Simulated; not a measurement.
The calculation used an electronic-structure code, DFT PBE, scalar-relativistic, plane waves, PAW. All cells share a 420 eV cutoff and Γ-centred k meshes spaced about 0.3 Å⁻¹ or finer (0.25 for metals, 2π included). No spin polarisation.

Structures of Hf4C, relaxed with PBE:

#1.

Space group R-3m:H (No. 166). a = 3.243 Å, b = 3.243 Å, c = 31.419 Å, α = 90.00°, β = 90.00°, γ = 120.00°
```json
{"atom": "Hf", "site": "6c", "symmetry": "3m", "x": "0.6667", "y": "0.3333", "z": "0.7076"}
{"atom": "Hf", "site": "6c", "symmetry": "3m", "x": "0.0000", "y": "0.0000", "z": "0.7940"}
{"atom": "C", "site": "3a", "symmetry": "-3m", "x": "0.0000", "y": "0.0000", "z": "0.0000"}
```

#2.

Space group P-3m1 (No. 164). a = 3.248 Å, b = 3.248 Å, c = 10.364 Å, α = 90.00°, β = 90.00°, γ = 120.00°
```tsv
atom	site	symmetry	x	y	z
Hf	2d	3m.	0.6667	0.3333	0.8758
Hf	2d	3m.	0.6667	0.3333	0.3820
C	1a	-3m.	0.0000	0.0000	0.0000
```

#3.

Space group R-3m:H (No. 166). a = 3.256 Å, b = 3.256 Å, c = 31.286 Å, α = 90.00°, β = 90.00°, γ = 120.00°
| atom | site | symmetry | x | y | z |
| --- | --- | --- | --- | --- | --- |
| Hf | 6c | 3m | 0.6667 | 0.3333 | 0.9596 |
| Hf | 6c | 3m | 0.3333 | 0.6667 | 0.7941 |
| C | 3a | -3m | 0.0000 | 0.0000 | 0.0000 |

With PBE the energies per atom relative to #1 are: #2 −31 meV, #3 −14 meV.

Problem. What do the differences become with r2SCAN (500 eV) at these PBE geometries?

Solution. Two of them come within 10 meV/atom on cells that aren't relaxed at this level, so their order isn't resolved.

```tsv
cell	group	coarse PBE screen (meV/atom, to 10)	PBE, fine mesh (meV/atom)	r2SCAN at the PBE cell (meV/atom)	r2SCAN pressure (GPa)	gap PBE (eV)	gap r2SCAN (eV)
#1	R-3m	0	0	0	-1.0	0.00	0.00
#2	P-3m1	-20	-31	-34	-1.1	0.00	0.00
#3	R-3m	-10	-14	-10	-1.3	0.00	0.00
```

Energies count from #1, gaps are read on the mesh, and pressure is positive in compression.

The k mesh leaves some 4 meV/atom of noise in the energy of each metallic cell. Spin–orbit coupling, which can matter for Hf, is left out. With atoms moved at random, #2 came back. #1 and #3 had no clear such test and can be saddle points.

Wall time of the runs, where recorded: r2SCAN single point (3 runs, 5 atoms), 39 s to 1.7 min each on one thread; PBE cell relaxation (3 runs, 5 atoms), 2.1 to 3.7 min each on one thread; PBE phonon run, 16 min on 3 threads. They ran on Intel Xeon Platinum 8488C (Sapphire Rapids). Launch command of the longest: `dft run input.yaml --threads 3 --pin off --max-ram 7680MiB --backend cpu --events-out ev --progress --plain --runs-dir out`. The times give a sense of scale, and aren't a controlled comparison. The hosts were shared with other jobs. The program was a development build.
